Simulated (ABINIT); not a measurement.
# CuO (P1) in ABINIT: convergence with k mesh

Aim: find how far k mesh must go before the results for CuO settle, at PBE. This setting moves, with any that are tied to it; all else stays.

Program: ABINIT 10.8.3 (patched build). These are calculated values, not measurements. Logs are shortened: lines on timing, memory, paths and dates and some standing lists are left out, and cuts for length are marked. The log counts tension as positive stress, the text compression.

**1. The cell of the first run**

The typed cell holds 4 atoms: a = 3.175 Å, b = 3.175 Å, c = 4.650 Å, α = 90.00°, β = 90.00°, γ = 90.00°.

The cell was built by a generator and needn't be a form met in nature.

The cell isn't the ideal one: atoms moved at random, drawn with an rms of 0.05 Å.

**2. With k mesh 1 × 1 × 1**

Contents of run.abi:

```
# Pseudopotentials
pp_dirpath "./"
pseudos "29_Cu_19_1.7_1.9_pbe_n_v1.0.psp8, 08_O_6_1.2_1.4_pbe_n_v1.0.psp8"

# Structure
acell 3.1754955 3.1754955 4.64953187 Angstrom
rprim
     1.0000000000     0.0000000000     0.0000000000
     0.0000000000     1.0000000000     0.0000000000
     0.0000000000     0.0000000000     1.0000000000
ntypat 2
znucl 29 8
natom 4
typat 1 1 2 2
xred
    -0.0019590000     0.0009470000    -0.0045530000
     0.4996480000     0.5073270000     0.0017850000
     0.5054960000    -0.0039170000     0.2676500000
    -0.0021780000     0.5003410000     0.7249710000
chkprim 0
chksymtnons 0
tolsym 1.0e-6

# Plane-wave basis
ecut 40.0

# k points
kptopt 1
ngkpt 1 1 1
nshiftk 1
shiftk 0.0 0.0 0.0

# Exchange and correlation
ixc 11

# Bands and occupations
nband 30
occopt 7
tsmear 0.00367493

# SCF cycle
nstep 100
tolvrs 1.0e-10

# Output
iomode 3
prtwf 0
prtden 0
prteig 0
prtebands 0
enunit 2
```

Potentials or basis: SPMS NC PBE v1.0.

Launch:

```sh
> abinit run.abi > log 2>&1
```

Run time: 5 s. Hardware: 1 thread of Arm Neoverse V2, shared host; peak memory 0.07 GiB.

The run converged. Its results:

```yaml
Free_energy: -10824.6677 eV
Pressure: 40.1 GPa
Largest_force: 1.737 eV/Å
Valence_electrons_inside_the_program's_atomic_spheres: Cu 17.44; O 6.09, 6.07
```

**3. With k mesh 2 × 2 × 1**

run.abi: that of step 2 with these lines changed.

```diff
@@ -28,3 +28,3 @@
 kptopt 1
-ngkpt 1 1 1
+ngkpt 2 2 1
 nshiftk 1
```

Potentials or basis: SPMS NC PBE v1.0.

Launch:

```sh
> mpirun --bind-to none -np 4 abinit run.abi > log 2>&1
```

It took 4.7 s on 4 MPI ranks of Arm Neoverse V2, shared host; peak memory 0.28 GiB.

It converged, with:

| Property | Result |
| --- | --- |
| Free energy | -10830.3313 eV |
| Pressure | 16.2 GPa |
| Largest force | 1.202 eV/Å |
| Band gap on the k mesh | none (metal or under the smearing width) |
| Valence electrons inside the program's atomic spheres | Cu 17.40, 17.41; O 6.01, 5.99 |

**4. With k mesh 2 × 2 × 2**

run.abi: that of step 3 with these lines changed.

```diff
@@ -28,3 +28,3 @@
 kptopt 1
-ngkpt 2 2 1
+ngkpt 2 2 2
 nshiftk 1
```

Launch:

```sh
> mpirun --bind-to none -np 4 abinit run.abi > log 2>&1
```

Run time: 7.4 s. Hardware: 4 MPI ranks of Arm Neoverse V2, shared host; peak memory 0.28 GiB.

Results (log left out):

```
Free energy                                           : -10830.3989 eV
Pressure                                              : 16.3 GPa
Largest force                                         : 1.409 eV/Å
Band gap on the k mesh                                : none (metal or under the smearing width)
Valence electrons inside the program's atomic spheres : Cu 17.40, 17.41; O 6.01, 5.99
```

**5. With k mesh 3 × 3 × 2**

run.abi: that of step 4 with these lines changed.

```diff
@@ -28,3 +28,3 @@
 kptopt 1
-ngkpt 2 2 2
+ngkpt 3 3 2
 nshiftk 1
```

Launch:

```sh
> mpirun --bind-to none -np 4 abinit run.abi > log 2>&1
```

Run time: 18 s. Hardware: 4 MPI ranks of Arm Neoverse V2, shared host; peak memory 0.28 GiB.

It converged, with:

| Item | Value |
| --- | --- |
| Free energy | -10830.6028 eV |
| Pressure | 15.6 GPa |
| Largest force | 1.258 eV/Å |
| Band gap on the k mesh | none (metal or under the smearing width) |
| Valence electrons inside the program's atomic spheres | Cu 17.40, 17.41; O 6.00, 5.98 |

**6. With k mesh 4 × 4 × 3**

run.abi: that of step 5 with these lines changed.

```diff
@@ -28,3 +28,3 @@
 kptopt 1
-ngkpt 3 3 2
+ngkpt 4 4 3
 nshiftk 1
```

Potentials or basis: SPMS NC PBE v1.0.

Launch:

```sh
> mpirun --bind-to none -np 4 abinit run.abi > log 2>&1
```

It took 41 s on 4 MPI ranks of Arm Neoverse V2, shared host; peak memory 0.32 GiB.

Results (log left out):

- Free energy: -10830.5950 eV
- Pressure: 15.7 GPa
- Largest force: 1.177 eV/Å
- Band gap on the k mesh: none (metal or under the smearing width)
- Valence electrons inside the program's atomic spheres: Cu 17.40, 17.41; O 6.00, 5.98

**7. With k mesh 4 × 4 × 4**

run.abi: that of step 6 with these lines changed.

```diff
@@ -28,3 +28,3 @@
 kptopt 1
-ngkpt 4 4 3
+ngkpt 4 4 4
 nshiftk 1
```

Launch:

```sh
> mpirun --bind-to none -np 4 abinit run.abi > log 2>&1
```

It took 51 s on 4 MPI ranks of Arm Neoverse V2, shared host; peak memory 0.32 GiB.

It converged, with:

| Property | Result |
| --- | --- |
| Free energy | -10830.5955 eV |
| Pressure | 15.7 GPa |
| Largest force | 1.179 eV/Å |
| Band gap on the k mesh | none (metal or under the smearing width) |
| Valence electrons inside the program's atomic spheres | Cu 17.40, 17.41; O 6.00, 5.98 |

**8. With k mesh 5 × 5 × 4**

run.abi: that of step 7 with these lines changed.

```diff
@@ -28,3 +28,3 @@
 kptopt 1
-ngkpt 4 4 4
+ngkpt 5 5 4
 nshiftk 1
```

Launch:

```sh
> mpirun --bind-to none -np 4 abinit run.abi > log 2>&1
```

Wall time 72 s (4 MPI ranks of Arm Neoverse V2, shared host); peak memory 0.36 GiB.

It converged, with:

* Free energy: -10830.5933 eV
* Pressure: 15.7 GPa
* Largest force: 1.162 eV/Å
* Band gap on the k mesh: none (metal or under the smearing width)
* Valence electrons inside the program's atomic spheres: Cu 17.40; O 6.00, 5.98

**9. With k mesh 6 × 6 × 5**

run.abi: that of step 8 with these lines changed.

```diff
@@ -28,3 +28,3 @@
 kptopt 1
-ngkpt 5 5 4
+ngkpt 6 6 5
 nshiftk 1
```

Potentials or basis: SPMS NC PBE v1.0.

Launch:

```sh
> mpirun --bind-to none -np 4 abinit run.abi > log 2>&1
```

It took 2.2 min on 4 MPI ranks of Arm Neoverse V2, shared host; peak memory 0.4 GiB.

Results (log left out):

```
Free energy                                           : -10830.5930 eV
Pressure                                              : 15.7 GPa
Largest force                                         : 1.168 eV/Å
Band gap on the k mesh                                : none (metal or under the smearing width)
Valence electrons inside the program's atomic spheres : Cu 17.40; O 6.00, 5.98
```

**10. With k mesh 8 × 8 × 6**

run.abi: that of step 9 with these lines changed.

```diff
@@ -28,3 +28,3 @@
 kptopt 1
-ngkpt 6 6 5
+ngkpt 8 8 6
 nshiftk 1
```

Potentials or basis: SPMS NC PBE v1.0.

Launch:

```sh
> mpirun --bind-to none -np 4 abinit run.abi > log 2>&1
```

run.abo:

```text
.Version 10.8.3 of ABINIT
 Symmetries : space group P1 (#  1); Bravais aP (primitive triclinic)
================================================================================
 Values of the parameters that define the memory need of the present run
     intxc =       0    ionmov =       0      iscf =       7    lmnmax =       6
     lnmax =       6     mgfft =      54  mpssoang =       3    mqgrid =    3001
     natom =       4  nloc_mem =       1    nspden =       1   nspinor =       1
    nsppol =       1      nsym =       1    n1xccc =    2501    ntypat =       2
    occopt =       7   xclevel =       2
       mpw =        3841          nfft =       69984          nkpt =         196
================================================================================
================================================================================

--------------------------------------------------------------------------------
------------- Echo of variables that govern the present computation ------------
--------------------------------------------------------------------------------
 -outvars: echo values of preprocessed input variables --------
            acell      6.0008168091E+00  6.0008168091E+00  8.7863418480E+00 Bohr
              amu      6.35460000E+01  1.59994000E+01
          chkprim           0
      chksymtnons           0
             ecut      4.00000000E+01 Hartree
           enunit           2
                       outvar_i_n : Printing only first  50 k-points.
              ixc          11
                       outvar_i_n : Printing only first  50 k-points.
         kptrlatt        8    0    0      0    8    0      0    0    6
          kptrlen      4.80065345E+01
            natom           4
            nband          30
            ngfft          36      36      54
             nkpt         196
            nstep         100
             nsym           1
           ntypat           2
                       prtocc : prtvol=0, do not print more k-points.
           occopt           7
           prtden           0
        prtebands           0
           prteig           0
            prtwf           0
          spgroup           1
           tolsym      1.00000000E-06
           tolvrs      1.00000000E-10
           tsmear      3.67493000E-03 Hartree
            typat      1  1  2  2
                       outvars : Printing only first  50 k-points.
           xangst     -6.2207956845E-03  3.0071942385E-03 -2.1169318604E-02
                       1.5866299756E+00  1.6110146055E+00  8.2994143880E-03
                       1.6052002733E+00 -1.2438415873E-02  1.2444472050E+00
                      -6.9162291990E-03  1.5888305940E+00  3.3707757693E+00
            xcart     -1.1755600129E-02  5.6827735182E-03 -4.0004214434E-02
                       2.9982961170E+00  3.0443763893E+00  1.5683620199E-02
                       3.0333888937E+00 -2.3505199441E-02  2.3516643956E+00
                      -1.3069779010E-02  3.0024546831E+00  6.3698430359E+00
             xred     -1.9590000000E-03  9.4700000000E-04 -4.5530000000E-03
                       4.9964800000E-01  5.0732700000E-01  1.7850000000E-03
                       5.0549600000E-01 -3.9170000000E-03  2.6765000000E-01
[... 147 lines left out ...]
    2     -0.00103839062519    -0.00665997494298     0.00161366627095
    3     -0.00123519548774     0.00225183323935    -0.01941828930970
    4      0.00015643927747     0.00053569955862     0.02283102890356
 frms,max,avg= 9.1196403E-03 2.2831029E-02  -5.533E-07 -2.147E-06 -6.247E-06 h/b

 cartesian forces (eV/Angstrom) at end:
    1      0.10886806750360     0.19912898141420    -0.25846818171868
    2     -0.05339619283129    -0.34246968114088     0.08297805592524
    3     -0.06351630576001     0.11579392085763    -0.99852858383541
    4      0.00804443108770     0.02754677886905     1.17401870962886
 frms,max,avg= 4.6895076E-01 1.1740187E+00  -2.845E-05 -1.104E-04 -3.212E-04 e/A
 length scales=  6.000816809053  6.000816809053  8.786341847980 bohr
              =  3.175495500000  3.175495500000  4.649531870000 angstroms
 Fermi (or HOMO) energy (hartree) =   0.09518   Average Vxc (hartree)=  -0.41029
 Eigenvalues (hartree) for nkpt= 196  k points:
 kpt#   1, nband= 30, wtk=  0.00260, kpt=  0.0000  0.0000  0.0000 (reduced coord)
  -4.03593   -4.03388   -2.47561   -2.47450   -2.47178   -2.46977   -2.46744   -2.46649
  -0.58381   -0.55360   -0.14077   -0.10164   -0.08370   -0.08105   -0.06863   -0.03659
  -0.03308    0.02700    0.03045    0.05179    0.05653    0.05757    0.07983    0.08033
   0.11001    0.11060    0.13320    0.33356    0.49016    0.49133
      occupation numbers for kpt#   1
   2.00000    2.00000    2.00000    2.00000    2.00000    2.00000    2.00000    2.00000
   2.00000    2.00000    2.00000    2.00000    2.00000    2.00000    2.00000    2.00000
   2.00000    2.00000    2.00000    2.00000    2.00000    2.00000    2.00000    2.00000
   0.00000    0.00000    0.00000    0.00000    0.00000    0.00000
 prteigrs : prtvol=0 or 1, do not print more k-points.

 Fermi (or HOMO) energy (eV) =   2.59011   Average Vxc (eV)= -11.16443
 Eigenvalues (   eV  ) for nkpt= 196  k points:
 kpt#   1, nband= 30, wtk=  0.00260, kpt=  0.0000  0.0000  0.0000 (reduced coord)
-109.82323 -109.76750  -67.36478  -67.33448  -67.26064  -67.20585  -67.14235  -67.11671
 -15.88641  -15.06429   -3.83056   -2.76579   -2.27768   -2.20552   -1.86754   -0.99572
  -0.90025    0.73471    0.82857    1.40932    1.53826    1.56664    2.17233    2.18591
   2.99351    3.00955    3.62468    9.07656   13.33804   13.36971
 prteigrs : prtvol=0 or 1, do not print more k-points.

--- !EnergyTerms
iteration_state     : {dtset: 1, }
comment             : Components of total free energy in Hartree
kinetic             :  1.78873236025765E+02
hartree             :  1.72561344573688E+02
xc                  : -5.15717556785960E+01
Ewald energy        : -1.93449329848855E+02
psp_core            :  1.25714076603751E+01
local_psp           : -4.01984045317887E+02
non_local_psp       : -1.15016486227778E+02
internal            : -3.98015628813287E+02
'-kT*entropy'       : -1.34419513025408E-03
total_energy        : -3.98016973008418E+02
total_energy_eV     : -1.08305935849882E+04
band_energy         : -4.83807704171972E+01
...

 Cartesian components of stress tensor (hartree/bohr^3)
  sigma(1 1)= -9.78022834E-04  sigma(3 2)= -1.14122851E-05
  sigma(2 2)= -9.68471810E-04  sigma(3 1)=  8.57787455E-06
  sigma(3 3)=  3.44609162E-04  sigma(2 1)= -1.03934331E-06

-Cartesian components of stress tensor (GPa)         [Pressure=  1.5710E+01 GPa]
- sigma(1 1)= -2.87744252E+01  sigma(3 2)= -3.35761019E-01
- sigma(2 2)= -2.84934244E+01  sigma(3 1)=  2.52369782E-01
- sigma(3 3)=  1.01387516E+01  sigma(2 1)= -3.05785360E-02

== END DATASET(S) ==============================================================
================================================================================

 -outvars: echo values of variables after computation  --------
            acell      6.0008168091E+00  6.0008168091E+00  8.7863418480E+00 Bohr
           etotal     -3.9801697301E+02
            fcart      2.1171468354E-03  3.8724421450E-03 -5.0264058648E-03
                      -1.0383906252E-03 -6.6599749430E-03  1.6136662709E-03
                      -1.2351954877E-03  2.2518332393E-03 -1.9418289310E-02
                       1.5643927747E-04  5.3569955862E-04  2.2831028904E-02
           strten     -9.7802283396E-04 -9.6847181047E-04  3.4460916172E-04
                      -1.1412285078E-05  8.5778745464E-06 -1.0393433138E-06
           xangst     -6.2207956845E-03  3.0071942385E-03 -2.1169318604E-02
                       1.5866299756E+00  1.6110146055E+00  8.2994143880E-03
                       1.6052002733E+00 -1.2438415873E-02  1.2444472050E+00
                      -6.9162291990E-03  1.5888305940E+00  3.3707757693E+00
             xred     -1.9590000000E-03  9.4700000000E-04 -4.5530000000E-03
                       4.9964800000E-01  5.0732700000E-01  1.7850000000E-03
                       5.0549600000E-01 -3.9170000000E-03  2.6765000000E-01
                      -2.1780000000E-03  5.0034100000E-01  7.2497100000E-01
 Calculation completed.
```

It took 4.5 min on 4 MPI ranks of Arm Neoverse V2, shared host; peak memory 0.6 GiB.

Results:

* Free energy: -10830.5936 eV
* Pressure: 15.7 GPa
* Largest force: 1.174 eV/Å
* Band gap on the k mesh: none (metal or under the smearing width)
* Valence electrons inside the program's atomic spheres: Cu 17.40, 17.41; O 6.00, 5.98

**11. Result**

```csv
k mesh,"energy less the tightest run, at zero smearing (meV/atom)",pressure (GPa),largest force (eV/Å),SCF cycles,CPU time (s)
1 × 1 × 1,1491.03,40.12,1.737,28,4.9
2 × 2 × 1,68.05,16.23,1.202,24,19
2 × 2 × 2,52.03,16.29,1.409,21,29
3 × 3 × 2,-4.07,15.64,1.258,20,73
4 × 4 × 3,-0.12,15.74,1.177,20,160
4 × 4 × 4,-0.36,15.73,1.179,20,200
5 × 5 × 4,0.07,15.70,1.162,19,290
6 × 6 × 5,0.29,15.71,1.168,20,530
8 × 8 × 6,0.00,15.71,1.174,19,1100
```

Against the tightest run, the energy stays within 1 meV/atom from 4 × 4 × 3 on; the pressure stays within 0.1 GPa from 3 × 3 × 2 on. Not settled before the last step: the largest force (to 0.005 eV/Å). Meshes of other sizes hit other points, so gaps and Fermi surfaces needn't settle smoothly. The tightest run that finished is the yardstick and may itself not be fully converged.

Caveats: the run has no spin polarisation; semilocal functionals often make such compounds metallic where correlation or magnetic order opens a gap, which also shifts bond lengths.
